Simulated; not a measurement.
Theory: DFT PBE, scalar-relativistic, plane waves, PAW. Cutoff 420 eV, Γ-centred meshes of about 0.25 Å⁻¹ or finer for metals and 0.3 Å⁻¹ for insulators (2π included), Gaussian smearing. No spin polarisation.

Temperature and zero-point effects are left out.

Two forms of Si6As were relaxed alike.

A.

Space group I4/mmm (No. 139). a = 7.063 Å, b = 7.063 Å, c = 4.923 Å, α = 90.00°, β = 90.00°, γ = 90.00°
| atom | site | symmetry | x | y | z |
| --- | --- | --- | --- | --- | --- |
| Si | 4d | -4m2 | 0.0000 | 0.5000 | 0.2500 |
| Si | 8f | ..2/m | 0.7500 | 0.7500 | 0.7500 |
| As | 2a | 4/mmm | 0.0000 | 0.0000 | 0.0000 |

B.

Space group Cmcm (No. 63). a = 3.778 Å, b = 11.138 Å, c = 12.460 Å, α = 90.00°, β = 90.00°, γ = 90.00°
```
atom  site  symmetry       x       y       z
  Si    8f       m.. 0.5000  0.0729  0.1570
  Si    8f       m.. 0.0000  0.0303  0.9088
  Si    8f       m.. 0.5000  0.2607  0.0637
  As    4c       m2m  0.5000  0.2471  0.7500
```

Problem. Which is lower in energy, and by how much?

Solution. B is lower, by 89 meV/atom. A has space group I4/mmm (No. 139), 17.5 Å³/atom and no gap on its mesh; B has space group Cmcm (No. 63), 18.7 Å³/atom and no gap. Counting Si atoms around As (those within 1.25 times the shortest such distance or 1.15 times the sum of covalent radii; a plus sign parts nearer from farther groups; the shortest distance is added where it is long for a bond), A has As 8 from 2.8 Å and B has As 8+8 from 3.0 Å. A and B both hold Si–Si bonds in all directions. The lower one is the more open, so pressure narrows the difference. Even the lower one lies +0.29 eV/atom against the reference forms of the elements (uncorrected), so neither is stable at this level. In A, around Si on a site of symmetry -4m2 lie 6 Si at 2.46–2.50 Å; around Si on a site of symmetry 2/m lie 4 Si at 2.46–2.50 Å and 2 As at 2.78 Å; As is surrounded by 8 Si at 2.78 Å. In B, Si on its first site has 4 Si at 2.32–2.39 Å and 2 As at 2.99 Å; Si on its second site is surrounded by 4 Si at 2.35–2.37 Å; As is surrounded by 8 Si at 2.99 Å and 8 Si at 3.65–3.75 Å; 1 more site not described. Both come from trial cells of a structure search, whose lowest cell (P-3m1, 21.9 Å³/atom) lies 0.30 eV/atom below the lower of the two.

Cells relaxed within their symmetry can be saddle points. Some candidate types were left out of the draw beforehand, so a known form may be missing.

The preference for B follows the silicon network. Its described Si sites keep four neighbours at distances close to those in diamond-type silicon, as sp³ bonding favours. In A, one Si site has six neighbours at 2.46–2.50 Å, too many for ordinary two-electron bonds, so the bonding there is probably multicentre and weaker.

Arsenic is poorly served in both. Its shortest contacts, 2.78 Å in A and 2.99 Å in B, are well beyond a normal Si–As single bond, so it resembles a guest in a cavity more than the three-bonded atom with a lone pair familiar from silicon arsenides. Unlike an alkali guest, it doesn't readily give up its electrons, and partly filled As p states probably contribute to the missing gap in B. In A, an odd electron count per primitive cell forces metallicity without spin polarisation.

The P-3m1 cell lies roughly level with the elements, so the high energy of B reflects its structure more than an inherent aversion between Si and As.

Time and hardware: 3 of the runs behind this (PBE cell relaxation; inputs of 7 to 14 atoms) needed 1.7 to 30 min of wall time each, on one thread of Intel Xeon at 2.5 GHz (Skylake/Cascade Lake). Launch command: `dft run input.yaml --threads 1 --pin off --max-ram 2560MiB --backend cpu --events-out ev --progress --plain --runs-dir out`. The hosts were shared, so the times are rough. The program was a development build.
